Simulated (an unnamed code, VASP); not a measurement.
# Cross-check of C62N between VASP and the unnamed code, part 3 of 3

Aim: how closely do two programs agree when they are given the same cell, functional and k mesh? Of the first pair: The cell is taken from a series of runs on this material, whose earlier steps may have relaxed, scaled, displaced or heated it; both programs get it as it stands.

VASP 6.6.1 and the unnamed code.

So far. Step 6 (VASP: single point, PBE, pair 2): The run ends at a pressure of 9.66 GPa, with forces up to 1.4 eV/Å.

### Step 9. VASP: single point, PBE, pair 3

Level of this step: PBE, spin-polarised from a ferromagnetic start; plane waves and PAW (C, N) (VASP).

The same cell, functional, mesh and smearing now go to VASP, with its own data sets.

File INCAR:

```
SYSTEM = C62N
PREC = Accurate
ENCUT = 520
EDIFF = 1E-06
NELM = 200
ISMEAR = -1
SIGMA = 0.01
LREAL = Auto
ALGO = Normal
GGA = PE
NELECT = 254
NBANDS = 176
ISPIN = 2
MAGMOM = 0 -0 -0 -0 0 0.01 0.01 0.01 0.01 -0 -0 0 0 0 0 0.01 -0 -0 -0 0.02 0.02 0.25 0.02 -0 -0 0 -0 0.01 0 0.01 0.01 0.01 -0 -0 -0 0.02 0.25 0.02 0.02 -0 0 -0 -0 0.01 0.01 0 0.01 -0 -0.01 -0.01 -0 0.01 0.01 0.01 0 -0 -0 -0.01 0.25 0.02 0.02 0.02 0
LORBIT = 11
LWAVE = .FALSE.
LCHARG = .FALSE.
ISIF = 2
NUPDOWN = 2
LASPH = .TRUE.
GGA_COMPAT = .FALSE.
NCORE = 2
```

File POSCAR:

```
C62N
1.0
    7.1431247200      0.0000000000      0.0000000000
    0.0000000000      7.1431247200      0.0000000000
    0.0000000000      0.0000000000      7.1431247200
C N
62 1
Direct
    0.0005032409      0.9990460390      0.9999200267
    0.0013355378      0.2496308169      0.2508045101
    0.2510880189      0.9998783359      0.2508045101
    0.2505798692      0.2491226672      0.0009551630
    0.1257808459      0.1243236440      0.1256373638
    0.1275904946      0.3753210007      0.3768524748
    0.3767782027      0.1261332927      0.3768524748
    0.3761230921      0.3746658902      0.1257405041
    0.0006562296      0.9991990276      0.4998131662
    0.9994681046      0.2491226672      0.7498433984
    0.2505798692      0.9980109027      0.7498433984
    0.2507369474      0.2492797455      0.5048043963
    0.1242885936      0.1228313916      0.6252263230
    0.1242885936      0.3737397427      0.8761346740
    0.3751969446      0.1228313916      0.8761346740
    0.0006562296      0.4991528995      0.9997670381
    0.0007822314      0.7489907029      0.2499753628
    0.2532340936      0.5003084637      0.2519260551
    0.2510880189      0.7481615556      0.9990877298
    0.1254121189      0.6235783406      0.1242854497
    0.1254121189      0.8746806160      0.3753877251
    0.3699099095      0.6328063400      0.3661597257
    0.3765768869      0.8751570033      0.1238090624
    0.0005615031      0.4992507648      0.4997153009
    0.0013355378      0.7481615556      0.7493352488
    0.2507369474      0.4941616694      0.7496863202
    0.2532340936      0.7470400106      0.4986576020
    0.1275904946      0.6221135909      0.6236450650
    0.1257808459      0.8733287019      0.8746424217
    0.3767782027      0.6221135909      0.8728327730
    0.3761230921      0.8732255616      0.6243001755
    0.5006101014      0.9991990276      0.9997670380
    0.5017656657      0.2517768917      0.2519260551
    0.7504479048      0.9993250295      0.2499753628
    0.7496187575      0.2496308169      0.9990877298
    0.6250355425      0.1239549170      0.1242854497
    0.6342635419      0.3684527076      0.3661597257
    0.8761378179      0.1239549170      0.3753877251
    0.8766142052      0.3751196850      0.1238090624
    0.5007079667      0.9991043012      0.4997153009
    0.4956188713      0.2492797455      0.7496863202
    0.7496187575      0.9998783359      0.7493352488
    0.7484972126      0.2517768917      0.4986576020
    0.6235707928      0.1261332927      0.6236450650
    0.6235707928      0.3753210007      0.8728327730
    0.8747859038      0.1243236440      0.8746424217
    0.8746827635      0.3746658902      0.6243001755
    0.5007079667      0.4992507648      0.9998617645
    0.4998132092      0.7486071739      0.2503588918
    0.7500643758      0.4983560073      0.2503588918
    0.7504479048      0.7489907029      0.9996410362
    0.6255514524      0.6240942505      0.1251362367
    0.6255514524      0.8738298290      0.3748718152
    0.8752870309      0.6240942505      0.3748718152
    0.8755605921      0.8741033902      0.1248626755
    0.5017656657      0.7470400106      0.7471891740
    0.7484972126      0.5003084637      0.7471891740
    0.7500643758      0.7486071739      0.5006100584
    0.6342635419      0.6328063400      0.6305133581
    0.6250355425      0.8746806160      0.8750111487
    0.8761378179      0.6235783406      0.8750111487
    0.8766142052      0.8751570033      0.6238463807
    0.3663816194      0.3649244175      0.6340416482
```

File KPOINTS:

```
Automatic mesh
0
Gamma
1 1 1
0 0 0
```

The projector-augmented-wave data sets are C and N (PBE family, release 64).

Launch:

```bash
$ mpirun -np 8 vasp_gam
```

Numbers of over 12 decimals in the logs are rounded to 6 here.

Output:

```text
[... set-up lines as in an earlier step ...]
 entering main loop
       N       E                     dE             d eps       ncg     rms          rms(c)
DAV:   1     0.189423162252E+04    0.18942E+04   -0.15450E+05   704   0.150E+03
DAV:   2    -0.391134703359E+03   -0.22854E+04   -0.21139E+04   944   0.345E+02
DAV:   3    -0.567243366555E+03   -0.17611E+03   -0.17343E+03   880   0.916E+01
DAV:   4    -0.571382265362E+03   -0.41389E+01   -0.41173E+01   872   0.151E+01
DAV:   5    -0.571480745999E+03   -0.98481E-01   -0.98294E-01   872   0.220E+00BRMIX: very serious problems
 the old and the new charge density differ
 old charge density:   253.00000 new  254.00000
    0.320E+01
DAV:   6    -0.555211367591E+03    0.16269E+02   -0.14134E+01   824   0.867E+00    0.188E+01
DAV:   7    -0.549927922288E+03    0.52834E+01   -0.14143E+01   824   0.848E+00    0.542E+00
DAV:   8    -0.550079348934E+03   -0.15143E+00   -0.67772E-01   872   0.210E+00    0.284E+00
DAV:   9    -0.550084314644E+03   -0.49657E-02   -0.86680E-02   880   0.946E-01    0.882E-01
[...]
DAV:  14    -0.550084620696E+03   -0.31736E-04   -0.22995E-05   840   0.140E-02    0.129E-02
DAV:  15    -0.550084629583E+03   -0.88877E-05   -0.88723E-06   832   0.911E-03    0.511E-03
DAV:  16    -0.550084630321E+03   -0.73810E-06   -0.17258E-06   544   0.382E-03
   1 F= -.55008463E+03 E0= -.55008463E+03  d E =-.170541E-11  mag=     2.0000
```

Hardware: 8 MPI ranks of AMD EPYC 7R43 (Zen 3), shared host.

From OUTCAR (step 9):

```text
  FREE ENERGIE OF THE ION-ELECTRON SYSTEM (eV)
  ---------------------------------------------------
  free  energy   TOTEN  =      -550.0846303214 eV

  energy  without entropy=     -550.0846303214  energy(sigma->0) =     -550.08463032

 magnetization (x)
# of ion       s       p       d       tot
------------------------------------------
    1       -0.000   0.001   0.000   0.001
    2       -0.000  -0.001   0.000  -0.002
    3       -0.000  -0.001   0.000  -0.002
    4       -0.000  -0.001   0.000  -0.001
    5        0.000   0.002   0.000   0.002
    6        0.001   0.006   0.000   0.007
    7        0.001   0.006   0.000   0.007
    8        0.000   0.010   0.000   0.011
    9       -0.000   0.011   0.000   0.011
   10       -0.000  -0.001   0.000  -0.001
   11       -0.000  -0.001   0.000  -0.001
   12       -0.000   0.000   0.000   0.000
   13        0.000   0.004   0.000   0.004
[...]
--------------------------------------------------
tot          0.141   1.147   0.000   1.288

[... 1 part as in an earlier step ...]
```

The run ends at a pressure of 8.87 GPa, with forces up to 0.91 eV/Å.

### Step 10. Differences

What differs besides the data sets and the points named for the pairs above, as far as they apply: the unnamed code's log warns that its cutoff lies below the recommended one. Total energies have different zeros and are not compared.

The two programs side by side:

```
                             quantity  unnamed  VASP  difference
total moment, fixed by the input (μB)    2.00  2.00        0.00
                   moment on C22 (μB)    0.25  0.33       -0.08
                   moment on C37 (μB)    0.25  0.33       -0.08
                   moment on C59 (μB)    0.25  0.33       -0.08
```

Forces on 7 of the 63 atoms, those with the largest forces and the largest differences (eV/Å; atoms numbered as in POSCAR):

```csv
atom,"unnamed code x, y, z","VASP x, y, z"
C12,"0.000, 0.000, -0.001","0.148, 0.148, 0.226"
C22,"0.000, 0.000, 0.000","-0.265, 0.308, -0.308"
C26,"0.000, 0.001, 0.000","0.148, -0.226, -0.148"
C37,"0.000, 0.000, 0.000","0.308, -0.265, -0.308"
C41,"0.001, 0.000, 0.000","-0.226, 0.148, -0.148"
C59,"-0.001, -0.001, -0.001","0.308, 0.308, 0.265"
N63,"-0.001, -0.001, 0.001","-0.526, -0.526, 0.526"
```

The forces differ by 105 meV/Å r.m.s., where the r.m.s. force is 0.000 eV/Å in the unnamed code and 0.105 eV/Å in VASP: the atoms lie near their places of rest in the unnamed code, so a percentage would say little (all taken over all components). The cell carries a charge of -1 e against a uniform background, so its pressure also hangs on how the neutralising background is counted, and in a defect's cell a gap may be the spacing between its levels.

### Step 11. Summary of results

```yaml
r_m_s_force_difference_single_point_pbe_pair_1: 39 % of the r.m.s. force
r_m_s_force_difference_single_point_pbe_pair_2: 32 % of the r.m.s. force
r_m_s_force_difference_single_point_pbe_pair_3: 105 meV/Å
```

In words: The r.m.s. force difference is 39 % of the r.m.s. force (single point, PBE, pair 1), beyond the 3 % picked in this series as the mark of a large difference. What causes the difference of the single point, PBE, pair 1 pair stays open here. What causes the difference of the single point, PBE, pair 2 pair stays open here. What causes the difference of the single point, PBE, pair 3 pair stays open here; the unnamed code's own log doubts the convergence of this run. 1 further pair of this series is not shown here. How closely two codes agree says nothing of how well the functional describes the real material.

[Lines on the potential files, build, host, timing and source positions are cut from VASP's logs without a mark.]

[Logs are printed without paths, hosts, clocks, repeated set-up lines and the standing remarks that a program may print on its own settings, such as how far it seeks lower states.]

[Hosts, paths, dates, database ids (printed as entryN), source tags and the programs' standing remarks are cut or masked in the printed files.]

[VASP runs that did not converge can be left out without a line of their own.]
